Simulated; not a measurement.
The system is PdAu.

```
Pd Au
1.0
     0.00000    2.43460    2.43460
     2.43460    0.00000    2.43460
     2.43460    2.43460    0.00000
Pd Au
1 1
Direct
  0.00000 0.00000 0.00000
  0.50000 0.50000 0.50000
```

The cell was built by a generator and needn't be a form met in nature.

| Property | Result |
| --- | --- |
| Program | unnamed code |
| Task | relaxation of cell and atoms |
| Functional | HF |
| Potentials or basis | built-in PAW |
| Cutoff | 420 eV (not typed: the program's choice for these potentials) |
| k mesh | 5 × 5 × 5 |
| Occupations | fermi-dirac, width 0.05 eV |
| Spin | no spin polarisation |

At the start: volume 14.43 Å³/atom.

Question: How do energy, volume and symmetry change on relaxing?

Answer: It ends after 11 steps and the volume is 23.12 Å³/atom (+60.2 %); space group Fm-3m (No. 225, to 0.05 Å).

The path:
| step | energy change (eV) | largest force (eV/Å) | volume (Å³) |
| --- | --- | --- | --- |
| 1 | 0.0000 | 0.0000 | 28.86 |
| 2 | -1.4804 | 0.0000 | 33.29 |
| 3 | -2.7248 | 0.0000 | 37.26 |
| 4 | -3.0647 | 0.0000 | 42.49 |
| 5 | -3.0753 | 0.0000 | 43.91 |
| 6 | -3.0745 | 0.0000 | 44.08 |
| 7 | -3.2301 | 0.0000 | 44.08 |
| 8 | -3.2352 | 0.0000 | 45.23 |
| 9 | -3.2324 | 0.0000 | 46.12 |
| 10 | -3.2317 | 0.0000 | 46.24 |
| 11 | -3.2491 | 0.0000 | 46.24 |

Final structure:
```
CELL_PARAMETERS angstrom
0.00000 2.84872 2.84872
2.84872 0.00000 2.84872
2.84872 2.84872 0.00000
ATOMIC_POSITIONS crystal
Pd 0.00000 0.00000 0.00000
Au 0.50000 0.50000 0.50000
```

Caveat: the k mesh is coarse (spacing up to 0.45 Å⁻¹), so the values aren't converged, least of all with exact exchange; the volume moved by over 15 %; the plane-wave basis is chosen anew once the cell has moved, so the energies of steps on either side of that aren't comparable; the pressure holds a Pulay correction of +1.1 GPa for the finite cutoff; the PAW data sets come from PBE, with cores solved anew for the run's functional, which leaves a small shift of forces and pressure.

The HF cell relaxation behind this (2 atoms in its input) needed 2.4 min of wall time on one NVIDIA H100 GPU, with 2 threads of AMD EPYC 7R13 (Zen 3). The host was shared, so the time is rough. The program was a development build.
